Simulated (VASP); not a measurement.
# CdSe: self-consistent run

CdSe, Imm2 (no. 44), 2 atoms in the cell. HSE06; PAW potentials Cd, Se (PBE set).

The cell is changed on purpose: last atom moved by 0.08 Å along z, cell strained by +1.0% along z.

What the run is for: forces.

## Input

INCAR.step1:
```
SYSTEM = CdSe
ISMEAR = 0
SIGMA = 0.03
LWAVE = .True.
LCHARG = .False.
ISIF = 2
PREC = Accurate
LASPH = .True.
LREAL = .False.
ALGO = Normal
EDIFF = 1E-5
NELM = 120
GGA_COMPAT = .False.
ENCUT = 620
EFERMI = MIDGAP
GGA = PE
KPAR = 8
NBANDS = 19
```

INCAR.step2, as INCAR.step1 but for:
```
- LWAVE = .True.
- EDIFF = 1E-5
+ LHFCALC = .True.
+ HFSCREEN = 0.2
+ LWAVE = .False.
+ EDIFF = 1E-6
+ PRECFOCK = Accurate
+ ISTART = 1
```

KPOINTS:
```
Automatic mesh
0
Gamma
  6 6 6
  0 0 0
```

POSCAR:
```
CdSe
1.0
    0.0000000000      3.0702711986      3.1009739106
    3.0702711986      0.0000000000      3.1009739106
    3.0702711986      3.0702711986      0.0000000000
Cd Se
1 1
Direct
    0.0000000000      0.0000000000      0.0000000000
    0.2630281700      0.2630281700      0.2369718300
```

Commands (each step's output is kept before the next begins):
```
cat potpaw_PBE.64/Cd/POTCAR potpaw_PBE.64/Se/POTCAR > POTCAR
cp INCAR.step1 INCAR
mpirun -np 8 vasp_std > vasp.out
cp INCAR.step2 INCAR
mpirun -np 8 vasp_std > vasp.out
```

## Result

- Pressure (GPa): -0.20
- Gap on the mesh (eV): 1.425
- Fermi level (eV): 0.806

Levels at the zone centre (eV from the valence top there):

| 1 | 2 | 3 |
|---|---|---|
| -0.067 | 0.000 | 1.425 |

The largest force is 0.360 eV/A.

VASP 6.6.1 took 2829 s on 8 cores (AMD EPYC 9R45 (Zen 5)), a shared host.
